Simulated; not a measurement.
## Trial structures of BiWN3

BiWN3 was placed in 6 structures, borrowed from other compounds or built from prototypes, and relaxed with PBEsol and then r2SCAN+rVV10, symmetry kept. Energies are static, from a final single point; gaps are the least over its mesh and special points. All cells are spin-unpolarised, without nuclear motion, and some may be hypothetical.

```
                 start   ends in  volume (Å³/atom)  energy, r2SCAN+rVV10 (meV/atom)  gap, r2SCAN+rVV10 (eV)  shaken (PBEsol)
BiSbTe3 type (No. 160)       R3m             14.53                              514                   metal       not tested
 NaNbO3 type (No. 148)       R-3             15.37                               23                    1.38       not tested
  KZnF3 type (No. 221)     Pm-3m             12.61                              218                   metal    falls 187 meV
 NaNbO3 type (No. 161)       R3c             12.99                                0                    1.38       not tested
  KVCl3 type (No. 194)  P6_3/mmc             13.39                              708                    0.06       not tested
 CsInF3 type (No. 225)     Pm-3m             12.61                              220                    0.14       not tested
```
Energies count from the lowest cell; the last column tells what a randomly displaced small cell does when relaxed without symmetry, which tests only the distortions that fit it.

Of the symmetric cells the lowest is the one started from NaNbO3 type (No. 161), which ends in R3c (No. 161), 23 meV an atom below the next (NaNbO3 type (No. 148)). With PBEsol some shaken cells land within 15 meV an atom of the lowest symmetric one. Other structures, not tried here, could lie lower.

The start from CsInF3 type (No. 225) relaxes into the same structure as KZnF3 type (No. 221). The cells shaken are PBEsol's, whose volumes can differ from those tabled by ten per cent. The falls are PBEsol's, in meV an atom on the shaken cell's own mesh; a cell that falls isn't a minimum, and its place in the table may change once it distorts.

The cells in order of energy (the first three):
- NaNbO3 type (No. 161): R3c, 12.99 Å³ an atom. Bi has 6 N at 2.38–2.55 Å; W has 6 N at 1.88–2.26 Å; N has 2 W at 1.88–2.26 Å and 2 Bi at 2.38–2.55 Å.
- NaNbO3 type (No. 148): R-3, 15.37 Å³ an atom. Bi has 3 N at 2.18 Å; W has 6 N at 1.88–2.20 Å; N has 2 W at 1.88–2.20 Å and 1 Bi at 2.18 Å.
- KZnF3 type (No. 221): Pm-3m, 12.61 Å³ an atom. Around Bi lie 12 N at 2.81 Å; around W lie 6 N at 1.99 Å; around N lie 2 W at 1.99 Å and 4 Bi at 2.81 Å.

The lowest symmetric cell:
```xyz
10
Lattice="2.8178 1.6269 4.7221 -2.8178 1.6269 4.7221 0.0000 -3.2538 4.7221" Properties=species:S:1:pos:R:3 pbc="T T T"
Bi    0.0000    0.0000   10.1206
Bi    0.0000    0.0000    3.0373
W     0.0000    0.0000   13.9102
W     0.0000    0.0000    6.8270
N     1.2632    1.1282    6.0216
N    -1.6086    0.5299    6.0216
N     0.3454   -1.6580    6.0216
N     1.5547   -0.4987    8.3827
N    -1.2092   -1.0970    8.3827
N    -0.3454    1.5957    8.3827
```

Spin-orbit coupling is left out; in compounds of Pb, Bi, Tl or Hg it can lower a gap by up to about 1 eV, split its edges or invert the bands.

Wall times with 5 to 10 atoms in the input: r2SCAN+rVV10 single point (6 runs), 5.3 to 73 s each; PBEsol relaxation (7 runs), 6.8 s to 11 min each; r2SCAN+rVV10 relaxation (6 runs), 16 s to 5.3 min each. They ran on 2 to 4 threads of various Arm Neoverse and Intel Xeon processors. Launch command of the longest: `dft run input.yaml --threads 2 --pin off --max-ram 2211MiB --backend cpu --events-out ev --progress --plain --runs-dir out`. This isn't a like-for-like benchmark. The hosts were shared with other jobs. The program was a development build.
